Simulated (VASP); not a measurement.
Crystal: ScRu.

```xyz
2
Lattice="0.0000 2.7698 2.7698 2.7698 0.0000 2.7698 2.7698 2.7698 0.0000" Properties=species:S:1:pos:R:3 pbc="T T T"
Sc    2.7698    2.7698    2.7698
Ru    0.0000    0.0000    0.0000
```

The cell was built by a generator and needn't be a form met in nature.

The cell isn't the ideal one: random cell by space group and Wyckoff sites (Fm-3m, No. 225).

```yaml
Program: VASP 6.6.1
Task: relaxation of cell and atoms
Functional: PBE
Potentials_or_basis: VASP PAW PBE potentials, release 64 (Sc_sv, Ru_pv)
Cutoff: 600 eV
k_mesh: 6 × 6 × 6
Occupations: gaussian, width 0.1 eV
Spin: no spin polarisation
```

At the start: pressure -10.1 GPa; volume 21.25 Å³/atom.

Q: Where does the relaxation end?

A: Over 3 steps the energy falls by 90.4 meV/atom and the volume is 18.67 Å³/atom (-12.1 %); space group Fm-3m (No. 225, to 0.05 Å).

The path:
```
step  energy change (eV)  largest force (eV/Å)  pressure (GPa)  volume (Å³)
   1              0.0000                0.0000          -10.10        42.50
   2             -0.1195                0.0000            8.30        34.78
   3             -0.1808                0.0000           -0.10        37.35
```

Final structure:
```yaml
crystal:
  lattice:
    - [0.00000, 2.65310, 2.65310]
    - [2.65310, 0.00000, 2.65310]
    - [2.65310, 2.65310, 0.00000]
  atoms:
    - { symbol: Sc, position: [0.50000, 0.50000, 0.50000] }
    - { symbol: Ru, position: [0.00000, 0.00000, 0.00000] }
```

The PBE cell relaxation behind this (2 atoms in its input) needed 38 s (wall time) on one MPI rank of AMD EPYC 9R45 (Zen 5). Command: `mpirun -np 1 vasp_std > vasp.out`. The host was shared with other jobs, which can slow a run.
